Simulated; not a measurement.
Method: DFT PBE, scalar-relativistic, plane waves, PAW. Settings: cutoff 420 eV, Γ-centred meshes spaced at most about 0.3 Å⁻¹, and about 0.25 Å⁻¹ or finer for metals (2π included), Gaussian smearing. No spin polarisation.

These are static total energies at zero pressure.

Two relaxed structures of MgZn₅Te₆:

A.

```xyz
12
Lattice="4.0867 0.0000 0.0000 0.0000 5.8311 0.0000 0.0000 0.0000 12.3468" Properties=species:S:1:pos:R:3 pbc="T T T"
Mg    0.0000    0.0000    6.1734
Zn    0.0000    0.0000    2.0191
Zn    2.0433    2.9156    4.0931
Zn    2.0433    2.9156    8.2537
Zn    0.0000    0.0000   10.3277
Zn    2.0433    2.9156    0.0000
Te    0.0000    2.9156    2.0389
Te    2.0433    0.0000    4.0287
Te    0.0000    2.9156    6.1734
Te    2.0433    0.0000    8.3181
Te    0.0000    2.9156   10.3079
Te    2.0433    0.0000    0.0000
```

B.

```xyz
12
Lattice="4.1036 0.0000 0.0000 -2.0518 3.5538 0.0000 0.0000 0.0000 20.1547" Properties=species:S:1:pos:R:3 pbc="T T T"
Mg    0.0000    0.0000    0.0000
Zn    0.0000    2.3692   16.7184
Zn    2.0518    1.1846   13.3954
Zn    0.0000    0.0000   10.0773
Zn    0.0000    2.3692    6.7592
Zn    2.0518    1.1846    3.4363
Te    0.0000    0.0000   15.0553
Te    0.0000    2.3692   11.7369
Te    2.0518    1.1846    8.4178
Te    0.0000    0.0000    5.0993
Te    0.0000    2.3692    1.7861
Te    2.0518    1.1846   18.3685
```

**Question.** Which placement of the atoms is lower in energy, and by how much?

**Answer.** They are level within the accuracy (2 meV/atom apart, with B the lower in these runs). The two share one framework of sites and differ in which element sits where. A has Mg and Zn ordered on rock salt sites, space group Pmmm (No. 47), 24.5 Å³/atom and no gap on its mesh; B has Mg and Zn ordered on rock salt sites, space group P-3m1 (No. 164), 24.5 Å³/atom and no gap. Counting Te atoms around Mg and Zn (those within 1.25 times the shortest such distance or 1.15 times the sum of covalent radii), A and B both have Mg 6, Zn 6. In A, around Mg lie 6 Te at 2.92–2.96 Å; around Zn on a site of symmetry mm2 lie 6 Te at 2.87–2.92 Å; around Te on a site of symmetry mm2 lie 6 Zn at 2.89–2.92 Å; 5 more sites not described. In B, Mg has 6 Te at 2.97 Å; Zn on a site of symmetry 3m has 6 Te at 2.89 Å; Te on its first site is surrounded by 6 Zn at 2.89 Å; 4 more sites not described. Both come from invented guesses.

The k mesh leaves some 4 meV/atom of noise in the energy of each metallic cell. Spin–orbit coupling, which can matter for Te, is left out. Cells relaxed within their symmetry can be saddle points.
